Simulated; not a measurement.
The calculation used DFT PBE, scalar-relativistic, plane waves, PAW. Cutoff 420 eV, Γ-centred 10×10×10 mesh (8-atom cell), Gaussian smearing of 0.02 eV, no spin polarisation.

Formation energies are uncorrected and count from the elements' standard states at the same level.

Q: Find a candidate tetragonal semiconductor that holds Zn and 2 more elements, with a gap near 2.4 eV, a formation energy near −2.34 eV/atom and a density near 4.30 g/cm³, in a cell of 8 atoms.

A: Mg3ZnO4, space group I4/mmm (No. 139). Around Mg on a site of symmetry 4/mmm lie 6 O at 2.10–2.14 Å; around Mg on a site of symmetry -4m2 lie 6 O at 2.14 Å; Zn has 6 O at 2.14–2.18 Å; O on a site of symmetry 4mm has 5 Mg at 2.10–2.14 Å and 1 Zn at 2.18 Å; 1 more site not described.

```
CELL_PARAMETERS angstrom
-2.13532 2.13532 4.28173
2.13532 -2.13532 4.28173
2.13532 2.13532 -4.28173
ATOMIC_POSITIONS crystal
Mg 0.50000 0.50000 0.00000
Mg 0.25000 0.75000 0.50000
Mg 0.75000 0.25000 0.50000
Zn 0.00000 0.00000 0.00000
O 0.74535 0.74535 0.00000
O 0.25465 0.25465 0.00000
O 0.00000 0.50000 0.50000
O 0.50000 0.00000 0.50000
```

The volume per atom is 9.76 Å³, the density is 4.30 g/cm³ and the energy over the elements is −2.337 eV/atom. The gap on the 10×10×10 mesh of the 8-atom cell is 2.37 eV.

It was reached by relaxing an invented guess, and it needn't be the stable form of this composition. The answer needn't be unique; the calculation gave this one.

Kohn–Sham gaps at this level usually fall short of measured ones. A later test with randomly moved atoms came back to the same energy, though modes that don't fit the test's cell weren't probed.

Timing: of two of the runs behind this (PBE cell relaxation; inputs of 8 atoms), the shorter took 19 s of wall time and the longer 93 s, on one thread of Intel Xeon at 2.7 GHz. Launch command: `dft run input.yaml --threads 1 --pin off --max-ram 2560MiB --backend cpu --events-out ev --progress --plain --runs-dir out`. The hosts were shared, so the times are rough. The program was a development build.
